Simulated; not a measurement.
# WO2, rutile type: one geometry, two states

An SCF can end in more than one state. Here WO2, rutile type, a structure type of another compound, with these elements put in, is run from each state found earlier: which lies lowest, and what else changes?

Method: DFT, r2SCAN, plane waves, PAW.

## (1) The system as given

The structure is tetragonal, space group P4_2/mnm (No. 136). Conventional cell: a = 4.624 Å, b = 4.624 Å, c = 3.040 Å, α = 90.00°, β = 90.00°, γ = 90.00°. W (site symmetry mmm) has 6 O at 1.99 Å as nearest neighbours. O (site symmetry m2m) has 3 W at 1.99 Å as nearest neighbours.

The coordinates stand in the input below.

The states: A, W1 up, W2 up (collinear spin); B, W1 up, W2 down (collinear spin). Each run reads its own saved solution as saved_state.

## (2) Run from state A

File input.yaml:

```yaml
crystal:
  lattice:
    - [4.62410477, 0.0, 0.0]
    - [0.0, 4.62410477, 0.0]
    - [0.0, 0.0, 3.03966303]
  atoms:
    - { symbol: W, position: [0.0, 0.0, 0.0], spin: 2.0 }
    - { symbol: W, position: [0.5, 0.5, 0.5], spin: 2.0 }
    - { symbol: O, position: [0.304, 0.304, 0.0] }
    - { symbol: O, position: [0.696, 0.696, 0.0] }
    - { symbol: O, position: [0.804, 0.196, 0.5] }
    - { symbol: O, position: [0.196, 0.804, 0.5] }
kpoints:
  mp_grid: { grid: [4, 4, 6], shift: [0.0, 0.0, 0.5] }
  band_path:
    path:
      - [0.0, 0.0, 0.0]
      - [0.0, 0.5, 0.0]
      - [0.5, 0.5, 0.0]
      - [0.0, 0.0, 0.0]
      - [0.0, 0.0, 0.5]
      - [0.0, 0.5, 0.5]
      - [0.5, 0.5, 0.5]
      - [0.0, 0.0, 0.5]
    npoints: 7
magnetization:
  spin_polarized: true
scf:
  occupations: { method: fermi_dirac }
  lower_state_search: "off"
  max_iter: 200
hamiltonian:
  pseudopotentials: { kind: paw }
  xc: r2scan
basis:
  ecutwfc: 500
  fft_grid_basis: typed
output:
  forces: true
  stress: true
  eigenvalues: true
  bader: true
  populations: true
  elf: true
  write_potential: true
  volumetric_format: npy
  dos:
    e_range: [-12, 8]
    de: 0.05
    projected: { site_lists: { O: [O], W: [W] } }
checkpoint:
  read: saved_state
```

Log, shortened:

```text
Warning: RAYON_NUM_THREADS=1 ignored (pool sized by the plan → 1); use --threads N
[...]
Pseudopotentials: kind: paw
Pseudopotential: W, paw, valence charge 14, recommended cutoff 500 eV (meta_gga), W.paw
Pseudopotential: O, paw, valence charge 6, recommended cutoff 500 eV (meta_gga), O.paw
Functional definition: r2SCAN
[...]
Crystal: 6 atoms, lattice volume = 64.995 Å³
Basis set: ecut = 500 eV, 1679 PW (Γ), exchange–correlation on 144×144×96 points (64 copies of the dense FFT grid, shifted against one another)
Bands: 34, of which v1, the nominal top of the filled ones, is band 26 counted from 1 (25 counted from 0)
Symmetry: 16 space group operations
Space group: P42/mnm (ITA 136), of the structure as read, at distance tolerance 4.0e-5 Å
Magnetic group: BNS 136.495 (UNI 1155), of the structure as read, at distance tolerance 4.0e-5 Å
k-points: 18 of 96
[...]
Starting moments: Σ|m| = 4 μB on 2 of 6 sites; this step starts from the density that it was given
[...]
SCF iter   1: F=-23069.278704 eV  HF=-23069.140177 eV  |F-HF|=1.39e-1  |Δ(HF+E_count)|=         —  Δρ=3.67e-3 (↑2.82e-3 ↓3.67e-3)  dr2=7.90e-4  dr2_τ=4.57e-3  dr2_m=3.83e-3  M=3.846 μB ∫|m|=3.862 μB  β_m=1.00  ethr=1.51e-6  ⟨swp⟩=2.1  Hψ=8009  notcnv=0
[...]
spin=Collinear: Kerker preconditioning applied to the charge; magnetization (m = ρ↑ − ρ↓) channel mixes plain (no charge-response kernel on spin).
[...]
Free energy (F): -23069.285990 eV
[...]
E sigma→0 (E₀):  -23069.236807 eV
Entropy (-TS):   -0.098366 eV (-16.394 meV/atom)
Fermi energy:    15.462348 eV
[...]
--- Forces (eV/Å), atoms counted from 1 ---
  atom   1  W      0.00000000    -0.00000000     0.00000000
  atom   2  W      0.00000000     0.00000000     0.00000000
  atom   3  O     -0.49881006    -0.49881006     0.00000000
  atom   4  O      0.49881006     0.49881006     0.00000000
  atom   5  O     -0.49881006     0.49881006     0.00000000
  atom   6  O      0.49881006    -0.49881006     0.00000000
[...]
--- Stress (GPa, compression-positive) ---
       15.620111       0.000000       0.000000
        0.000000      15.620111       0.000000
        0.000000       0.000000      33.564196
  P = ⅓ Tr σ = 21.6015 GPa (216.015 kbar)
--- Band table (eV; the first three rows and the last of 36) ---
[...]
--- Löwdin populations: 6 sites ---
  site symbol       q [e]    m [muB]
     0      W     12.5177     1.8260
     1      W     12.5177     1.8260
     2      O      6.6887     0.0351
     3      O      6.6887     0.0351
     4      O      6.6887     0.0351
     5      O      6.6887     0.0351
  spilling = 0.004037 (of n_electrons = 52.000000)
--- Bader charges: 6 sites ---
  site symbol  charge [e]  shift [e]    m [muB]
     0      W      2.4725     0.0025     1.6156
     1      W      2.4725     0.0025     1.6156
     2      O     -1.2363     0.0013     0.1507
     3      O     -1.2363     0.0013     0.1507
     4      O     -1.2363     0.0013     0.1507
     5      O     -1.2363     0.0013     0.1507
  estimated error of the sums over rays = 3.4e-4 e
```

It took 53 s on 1 thread of an x86-64 CPU, shared host; peak memory 0.54 GiB.

## (3) State A: levels and charges

States per cell by energy window, from dos.tsv and pdos.tsv (tetrahedra; eV from the Fermi level):

```csv
from,to,total,up,down,O p,W d
-8.0,-7.0,3.40,1.66,1.74,2.64,0.58
-7.0,-6.0,5.03,2.78,2.25,4.22,0.62
-6.0,-5.0,5.19,2.31,2.87,4.67,0.40
-5.0,-4.0,1.42,0.51,0.91,1.36,0.04
-4.0,-3.0,0.00,0.00,0.00,0.00,0.00
-3.0,-2.0,0.00,0.00,0.00,0.00,0.00
-2.0,-1.0,1.54,1.54,0.00,0.21,1.28
-1.0,0.0,2.48,2.48,0.00,0.39,2.03
0.0,1.0,2.90,1.28,1.62,0.51,2.29
1.0,2.0,2.70,0.66,2.04,0.46,2.15
2.0,3.0,2.17,0.04,2.14,0.41,1.70
3.0,4.0,0.35,0.14,0.21,0.07,0.21
4.0,5.0,2.10,1.73,0.37,0.24,1.14
```

Gathered by element (positive charge: electrons given up):

```csv
element,atoms,Bader charge (e),Bader volume (Å³),Löwdin charge (e),"Bader moment, size (μB)"
W,2,+2.47,10.5,+1.48,1.62
O,4,-1.24,11.0,-0.69,0.15
```

The Löwdin projection spills 0.4 % of the electrons and depends on the orbitals chosen; where it disagrees with Bader's partition, neither is an observable.

The main site moments: W1 up, W2 up.

## (4) State B: the run

Changes to input.yaml since step 2:

```diff
@@ -7,3 +7,3 @@
     - { symbol: W, position: [0.0, 0.0, 0.0], spin: 2.0 }
-    - { symbol: W, position: [0.5, 0.5, 0.5], spin: 2.0 }
+    - { symbol: W, position: [0.5, 0.5, 0.5], spin: -2.0 }
     - { symbol: O, position: [0.304, 0.304, 0.0] }
@@ -14,13 +14,2 @@
   mp_grid: { grid: [4, 4, 6], shift: [0.0, 0.0, 0.5] }
-  band_path:
-    path:
-      - [0.0, 0.0, 0.0]
-      - [0.0, 0.5, 0.0]
-      - [0.5, 0.5, 0.0]
-      - [0.0, 0.0, 0.0]
-      - [0.0, 0.0, 0.5]
-      - [0.0, 0.5, 0.5]
-      - [0.5, 0.5, 0.5]
-      - [0.0, 0.0, 0.5]
-    npoints: 7
 magnetization:
```

Log, shortened:

```text
Warning: RAYON_NUM_THREADS=1 ignored (pool sized by the plan → 1); use --threads N
[...]
[... 4 set-up lines as earlier in the session ...]
[...]
Crystal: 6 atoms, lattice volume = 64.995 Å³
Basis set: ecut = 500 eV, 1679 PW (Γ), exchange–correlation on 144×144×96 points (64 copies of the dense FFT grid, shifted against one another)
Bands: 34, of which v1, the nominal top of the filled ones, is band 26 counted from 1 (25 counted from 0)
Symmetry: 8 space group operations
Space group: Cmmm (ITA 65), of the structure as read, at distance tolerance 4.0e-5 Å
Magnetic group: BNS 136.498 (UNI 1158), of the structure as read, at distance tolerance 4.0e-5 Å
k-points: 21 of 96
[...]
  atom   6  O      0.90280620    -0.90280620     0.00000000
[...]
--- Stress (GPa, compression-positive) ---
       18.724157      -0.000134       0.000000
       -0.000134      18.724157       0.000000
        0.000000       0.000000       6.984842
  P = ⅓ Tr σ = 14.8111 GPa (148.111 kbar)
--- Band table (eV; the first three rows and the last of 42) ---
[...]
--- Löwdin populations: 6 sites ---
  site symbol       q [e]    m [muB]
     0      W     12.5624     0.7746
     1      W     12.5624    -0.7747
     2      O      6.6672    -0.0009
     3      O      6.6672    -0.0009
     4      O      6.6672     0.0009
     5      O      6.6672     0.0009
  spilling = 0.003969 (of n_electrons = 52.000000)
--- Bader charges: 6 sites ---
  site symbol  charge [e]  shift [e]    m [muB]
     0      W      2.4709     0.0025     0.6970
     1      W      2.4709     0.0025    -0.6971
     2      O     -1.2355     0.0013    -0.0142
     3      O     -1.2355     0.0013    -0.0142
     4      O     -1.2355     0.0013     0.0142
     5      O     -1.2355     0.0013     0.0142
  estimated error of the sums over rays = 3.5e-4 e
```

It took 69 s on 1 thread of an x86-64 CPU, shared host; peak memory 0.57 GiB.

## (5) State B: levels and charges

Counts of states in windows (eV from the Fermi level; tetrahedra), total and projected:

```csv
from,to,total,up,down,O p,W d
-8.0,-7.0,3.48,1.74,1.74,2.71,0.58
-7.0,-6.0,5.17,2.59,2.59,4.35,0.63
-6.0,-5.0,5.17,2.58,2.58,4.68,0.38
-5.0,-4.0,1.16,0.58,0.58,1.12,0.03
-4.0,-3.0,0.00,0.00,0.00,0.00,0.00
-3.0,-2.0,0.00,0.00,0.00,0.00,0.00
-2.0,-1.0,0.14,0.07,0.07,0.02,0.12
-1.0,0.0,3.97,1.99,1.99,0.49,3.37
0.0,1.0,3.30,1.65,1.65,0.51,2.72
1.0,2.0,3.46,1.73,1.73,0.67,2.68
2.0,3.0,1.10,0.55,0.55,0.32,0.72
3.0,4.0,0.04,0.02,0.02,0.01,0.02
4.0,5.0,2.61,1.30,1.30,0.27,1.45
```

Gathered by element (positive charge: electrons given up):

```csv
element,atoms,Bader charge (e),Bader volume (Å³),Löwdin charge (e),"Bader moment, size (μB)"
W,2,+2.47,10.6,+1.44,0.70
O,4,-1.24,11.0,-0.67,0.01
```

The Löwdin projection spills 0.4 % of the electrons and depends on the orbitals chosen; where it disagrees with Bader's partition, neither is an observable.

The main site moments: W1 up, W2 down.

## (6) The states side by side

```csv
state,free energy (meV/atom),largest site moment (μB),size of the net moment (μB/cell),gap (eV),pressure (GPa),largest force (eV/Å),SCF cycles
A,0.0,1.62,3.83,metal,21.6,0.71,9
B,11.4,0.70,0.00,metal,14.8,1.28,21
```

**Reading.** State A lies lowest, 11.4 meV per atom under state B. At the same volume their pressures differ by 6.8 GPa, the state with the larger moments having the higher pressure, so it wants the larger volume, as magnetism tends to expand a lattice. Every run converged, so convergence alone does not show that a state is the lowest.

Limits of this run: the k mesh is coarse if the cell is a metal.
